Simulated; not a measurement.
# Property card for LuF$_{3}$

Method: DFT PBE, scalar-relativistic, plane waves, PAW.

Cutoff 420 eV; k points 8×8×8 on the computed 4-atom cell (Γ-centred); Gaussian smearing, width 0.02 eV; no spin polarisation.

The structure is relaxed at this level of theory with its symmetry kept, and needn't be the ground state of this composition.

```yaml
crystal:
  lattice:
    - [-1.95512, 1.95512, 3.85314]
    - [1.95512, -1.95512, 3.85314]
    - [1.95512, 1.95512, -3.85314]
  atoms:
    - { symbol: Lu, position: [0.25000, 0.75000, 0.50000] }
    - { symbol: F, position: [0.15568, 0.15568, 0.00000] }
    - { symbol: F, position: [0.84432, 0.84432, 0.00000] }
    - { symbol: F, position: [0.50000, 0.50000, 0.00000] }
```

```json
{
  "Space group": "I-4m2 (No. 119)",
  "Volume per atom": "14.73 Å³",
  "Formation energy from the elements' standard states (uncorrected)": "-3.758 eV/atom",
  "Kohn–Sham band gap": "5.73 eV",
  "Orbital (Löwdin) character of the top 1 eV of the valence band": "F 2p 77 %, Lu 4f 20 %",
  "Orbital (Löwdin) character of the lowest 1 eV of the conduction band": "Lu 6s 60 %, Lu 5d 22 %, F 2s 10 %",
  "Bader charge by site (e)": "Lu (1 in the cell) 2.35, F (2 in the cell) -0.76, F (1 in the cell) -0.84"
}
```

Spin-orbit coupling is left out, which matters for the bands of heavy elements.

Another cell of LuF3 relaxed alike, in P2_1/m, lies 217 meV/atom lower, so this cell isn't the stable form at this level.

The cell was found from a structure generator's guess, not taken from experiment. Kohn–Sham gaps at this level usually fall short of measured ones. Löwdin shares on free-atom orbitals overweight diffuse shells in the empty bands.

Wall-clock times, where recorded: PBE cell relaxation (2 runs, 4 to 8 atoms), 69 to 82 s each; PBE single point (4 atoms), 82 s. They ran on one thread of Arm Neoverse V1. Launch command: `dft run input.yaml --threads 1 --pin off --max-ram 2560MiB --backend cpu --events-out ev --progress --plain --runs-dir out`. The times give a sense of scale, and aren't a controlled comparison. The hosts were shared with other jobs. The program was a development build.
